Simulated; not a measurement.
Theory: DFT PBE, scalar-relativistic, plane waves, PAW. All cells share a 420 eV cutoff and Γ-centred k meshes spaced at most about 0.3 Å⁻¹ (about 0.25 or finer for metals, 2π included). No spin polarisation in the final relaxations.

These are static total energies at zero pressure. All come from trial cells, and lower structures may exist.

Question: Which of these relaxed structures of SiIrRu3 is the lowest in energy?
A. Space group P6/mmm (No. 191), hexagonal, a = 4.973 Å, c = 4.406 Å. Around Si lie 2 Ir at 2.20 Å and 6 Ru at 2.49 Å; around Ru lie 2 Si at 2.49 Å and 4 Ru at 2.49 Å; Ir has 2 Si at 2.20 Å.
B. Space group Pm-3m (No. 221), cubic, a = 4.298 Å. Around Si lie 6 Ru at 2.15 Å; Ru has 2 Si at 2.15 Å, 4 Ir at 3.04 Å and 8 Ru at 3.04 Å; Ir is surrounded by 12 Ru at 3.04 Å.
C. Space group P4mm (No. 99), tetragonal, a = 3.823 Å, c = 5.614 Å. Around Si lie 1 Ru at 2.30 Å and 4 Ru at 2.50 Å; around Ru on a site of symmetry 4mm lie 1 Si at 2.30 Å, 4 Ru at 2.56 Å and 4 Ir at 2.70 Å; Ru on a site of symmetry 2mm is surrounded by 2 Si at 2.50 Å, 6 Ru at 2.56–2.70 Å and 2 Ir at 2.61 Å; around Ir lie 8 Ru at 2.61–2.70 Å.

Answer: C. It has space group P4mm (No. 99); the next, B, with the antiperovskite type, space group Pm-3m (No. 221), lies 0.69 eV/atom higher. Counting Ir or Ru atoms around Si (for each partner element, those within 1.25 times its shortest distance or 1.15 times the sum of covalent radii, where it is the nearest in units of that sum or under 1.3), the lowest has Si 5 and the next has Si 6. Even the lowest lies +0.30 eV/atom against the elements.

Spin–orbit coupling, which can matter for Ir, is left out. A magnetic state wasn't ruled out in cells without spin, among them Pm-3m. Cells relaxed within their symmetry can be saddle points. Some structure types and database cells were kept out of the candidates from the start, so a known form may be missing.

Cost: 3 of the runs behind this (PBE cell relaxation; inputs of 5 atoms) took 28 s to 2 min of wall time each, on one thread of Intel Xeon Platinum 8488C (Sapphire Rapids). Launch command: `dft run input.yaml --threads 1 --pin off --max-ram 2560MiB --backend cpu --events-out ev --progress --plain --runs-dir out`. The hosts were shared, so the times are rough. The program was a development build.
